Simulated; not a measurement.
## Calculated XPS core lines for RbH

Cell: a COD entry, its atoms then relaxed with PBE in this cell, repeated to a supercell; a hole's nearest image is 8.5 Å away.

Space group Fm-3m (No. 225); a = 6.0370 Å.

| site | Wyckoff | site symmetry | x | y | z |
| --- | --- | --- | --- | --- | --- |
| Rb1 | 4a | m-3m | 0.0000 | 0.0000 | 0.0000 |
| H9 | 4b | m-3m | 0.5000 | 0.5000 | 0.5000 |

One atom of each set is listed; the run and its k-mesh use a cell of 16 atoms with edges of 8.54, 8.54, 8.54 Å.

Level of theory: DFT, PBE, plane waves and PAW, scalar-relativistic, 420 eV cutoff, Γ-centred 3×3×3 k-points, fixed occupations.

Each value is a total-energy difference between the cell with one core hole and the ground state (ΔSCF), counted from the top of the valence band. The valence electrons get no spin in the cell with the hole, so they can't polarise against the unpaired core electron; that puts absolute values high, by some tenths of an eV and in some cases by about 1 eV. The periodic images are corrected with the calculated ε∞ = 2.80.

Question: Give the Rb 3d lines of each distinct site.

Answer: 

```tsv
line	atom	first shell	E_B (eV)	j = l + ½ / j = l − ½ (eV)
Rb 3d	1	6 H at 3.02 Å	109.2	108.7 / 110.1
```

For p, d and f shells E_B is the weighted mean of the two lines, whose splitting comes from the free atom's Dirac orbitals.

The program doubts some values: the cell is too small to check the potential alignment. Absolute PBE values can be off by an eV or more, and the 3d and 4f lines of heavy atoms by several eV. Multiplets, satellites and widths aren't calculated.

A run of the calculation behind this (16 atoms in its input) took 13 s of wall time on one thread of Intel Xeon Platinum 8488C (Sapphire Rapids). The command was `dft run input.yaml --threads 1 --pin off --max-ram 2560MiB --backend cpu --events-out ev --progress --plain --runs-dir out`. The host was shared with other jobs. The program was a development build.
